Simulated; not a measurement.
This input for NiAs-type NiBi was spoiled on purpose:

```yaml
crystal:
  lattice:
    - [4.18171282458, 0.0, 0.0]
    - [-2.09085641229, 3.621469537417, 0.0]
    - [0.0, 0.0, 5.2466831245]
  atoms:
    - { symbol: Xx, position: [0.0, 0.0, 0.0], spin: 0.8 }
    - { symbol: Ni, position: [0.0, 0.0, 0.5], spin: 0.8 }
    - { symbol: Bi, position: [0.3333333333333, 0.6666666666667, 0.25] }
    - { symbol: Bi, position: [0.6666666666667, 0.3333333333333, 0.75] }
basis:
  ecutwfc: 420
  ecutrho_ratio: 4
kpoints:
  mp_grid: { grid: [10, 10, 6] }
hamiltonian:
  xc: pbe
scf:
  occupations: { method: gaussian, width: 0.05 }
  max_iter: 50
output:
  forces: true
  stress: true
magnetization:
  spin_polarized: true
```

Launched as:
```sh
dft run input.yaml --threads 2 --pin off --max-ram 2662MiB --backend cpu --events-out ev --progress --plain --runs-dir out
```

Question: What is wrong with it?

Answer: An unknown element. Against the sound input: crystal.atoms[0].symbol: "Ni" → "Xx" (the cap on iterations is only a precaution).

What the program printed:

```
Error: YAML parse error: error: line 7 column 17: `Xx` is not an element symbol (H … Og, case-exact)
```

The input was refused before any iteration. Run time: 0.02 s on 2 threads of Arm Neoverse V1 (shared host), peak memory 0.02 GiB. The run before the change (PBE, 420 eV, 10×10×6 mesh) gave:

```tsv
run	P (GPa)	gap on the mesh (eV)	cell moment (μB)	largest force component (eV/Å)
sound	0.0	metal	0.00	0.000
```

The two runs also differ in their start: the sound one had the moments 0.05, 0.05, 0.00, 0.00 μB typed, and went on from the state of an earlier run.

The structure was built from a prototype; whether the compound forms in it isn't claimed.
